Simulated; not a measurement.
YScO₃ on the sites of A-La2O3 (relaxed group P2_1/m), relaxed with r2SCAN. Y is surrounded by 7 O at 2.27–2.47 Å; O is surrounded by 1 Sc at 2.00 Å and 3 Y at 2.30–2.35 Å; O is surrounded by 1 Sc at 2.10 Å and 3 Y at 2.27–2.47 Å; Sc is surrounded by 5 O at 2.00–2.12 Å; O is surrounded by 3 Sc at 2.03–2.12 Å and 1 Y at 2.31 Å.

Space group P2_1/m (No. 11). a = 5.881 Å, b = 3.815 Å, c = 5.945 Å, α = 90.00°, β = 98.79°, γ = 90.00°

| atom | site | symmetry | x | y | z |
| --- | --- | --- | --- | --- | --- |
| Y | 2e | m | 0.9452 | 0.7500 | 0.7522 |
| O | 2e | m | 0.8777 | 0.7500 | 0.3525 |
| O | 2e | m | 0.2191 | 0.7500 | 0.0649 |
| Sc | 2e | m | 0.4662 | 0.2500 | 0.7131 |
| O | 2e | m | 0.4487 | 0.2500 | 0.3545 |

The questions ask for values computed with a PAW code on this geometry. Simulation only: non-magnetic, and no claim that this is the phase found in nature.

(1) What gap does r2SCAN give, and where are the band edges?

(2) How does the gap change from r2SCAN to PBE+SOC (4×6×4)?

(3) Estimate the gap with HSE06 on 4×4×4.

(4) What does PBE0 give for the gap (4×4×4 mesh)?

(5) Roughly how does the cost of the PBE+SOC run (4×6×4) compare with r2SCAN's (4×6×4)?

(6) How strongly does the crystal screen a field with clamped ions (r2SCAN)?

Answers

(1) The r2SCAN gap is indirect, 4.72 eV (D–B (0.46 of the way from D) to Γ), below the direct gap of 4.76 eV at Γ.

(2) The PBE+SOC gap is indirect, 4.21 eV (D–B (0.46 of the way from D) to Γ), below the direct gap of 4.24 eV at Γ. The gap differs by -0.51 eV from r2SCAN's.

(3) With HSE06 the valence top lies at D–B (0.46 of the way from D) and the conduction bottom at Γ, 5.69 eV higher; the smallest vertical gap, at Γ, is 5.72 eV. The gap differs by +0.97 eV from r2SCAN's.

(4) With PBE0 the valence top lies at D–B (0.46 of the way from D) and the conduction bottom at Γ, 6.42 eV higher; the smallest vertical gap, at Γ, is 6.45 eV. The gap differs by +1.70 eV from r2SCAN's.

(5) About 4 times as much (2.9 core-minutes against 50 core-seconds, on 4 threads of Arm Neoverse V2, on a shared host).

(6) The clamped-ion dielectric constant comes out as a tensor with principal values 3.81, 4.16, 4.35. Born charges, averaged over directions: Y +3.76, O -2.52 to -2.41, Sc +3.66 e.

Only the levels marked +SOC include spin-orbit coupling.

Where an edge lies off the special points, it is a point of the mesh or the k point where a search put PBE's edge or least direct gap, reused for the other functionals, whose own edges may lie a little apart.

The meshes of the hybrids are coarse, so their gaps aren't converged to the digits shown.

PBE's own run along the path (4.21 eV) came before the search for the edges and missed one, so it isn't listed.
